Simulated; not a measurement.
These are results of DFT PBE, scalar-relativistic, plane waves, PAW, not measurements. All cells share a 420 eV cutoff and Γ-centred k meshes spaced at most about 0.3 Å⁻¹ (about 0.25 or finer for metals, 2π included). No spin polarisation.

Each guess is relaxed in cell and atoms at zero pressure, on a coarse mesh first where it starts far from rest and then on a converged one. The steps can't lower the symmetry of the start, but it can rise. Energies are static (0 K, no zero-point motion).

Two unrelaxed guesses for Cd₃TeS₂:

A.

```xyz
6
Lattice="5.8970 0.0000 0.0000 -2.9485 5.1070 0.0000 0.0000 0.0000 6.0145" Properties=species:S:1:pos:R:3 pbc="T T T"
Cd    2.9485    0.0000    0.0000
Cd   -1.4743    2.5535    0.0000
Cd    1.4743    2.5535    0.0000
Te    0.0000    0.0000    3.0072
S     0.0000    3.4047    3.0072
S     2.9485    1.7023    3.0072
```

B.

```xyz
6
Lattice="4.8061 0.0000 0.0000 0.0000 4.8061 0.0000 0.0000 0.0000 7.8232" Properties=species:S:1:pos:R:3 pbc="T T T"
Cd    2.4030    2.4030    6.5078
Cd    2.4030    2.4030    1.3154
Cd    0.0000    0.0000    0.0000
Te    0.0000    0.0000    3.9116
S     0.0000    2.4030    3.9116
S     2.4030    0.0000    3.9116
```

Problem. Which guess leads to the lower structure, and by how much?

Solution. A ends lower, by 132 meV/atom. A: P6/mmm at 30.2 Å³/atom → P6/mmm at 25.2 Å³/atom; B: P4/mmm at 30.1 Å³/atom → P4/mmm at 27.6 Å³/atom. Counting S or Te atoms around Cd (for each partner element, those within 1.25 times its shortest distance or 1.15 times the sum of covalent radii, where it is the nearest in units of that sum or under 1.3; the shortest distance is added where it exceeds 1.18 times the sum of covalent radii; a slash parts the counts of unlike sites), the end of A has Cd 4 and the end of B has Cd 2/4 from 3.1 Å. End of A. Conventional cell: a = 7.014 Å, c = 3.548 Å. Cd has 4 S at 2.69 Å, 6 Cd at 3.51–3.55 Å and 4 Te at 3.93 Å; around Te lie 2 Te at 3.55 Å, 12 Cd at 3.93 Å and 6 S at 4.05 Å; around S lie 6 Cd at 2.69 Å, 2 S at 3.55 Å, 3 Te at 4.05 Å and 3 S at 4.05 Å. End of B. Conventional cell: a = 5.312 Å, c = 5.866 Å. Around Cd on a site of symmetry 4mm lie 1 Cd at 2.80 Å, 1 Cd at 3.06 Å and 4 S at 3.07 Å; Te is surrounded by 4 S at 2.66 Å and 2 Cd at 2.93 Å; S is surrounded by 2 Te at 2.66 Å and 4 Cd at 3.07 Å; 1 more site not described.

Ends held by symmetry can be saddle points. Neither end is the lowest form computed: that has Te and S ordered on rock salt sites, space group P-3m1 (No. 164) and lies 0.31 eV/atom below the better end. Spin–orbit coupling, which can matter for Te, is left out. Some types were kept out of the candidates beforehand, so the set may lack a known form.
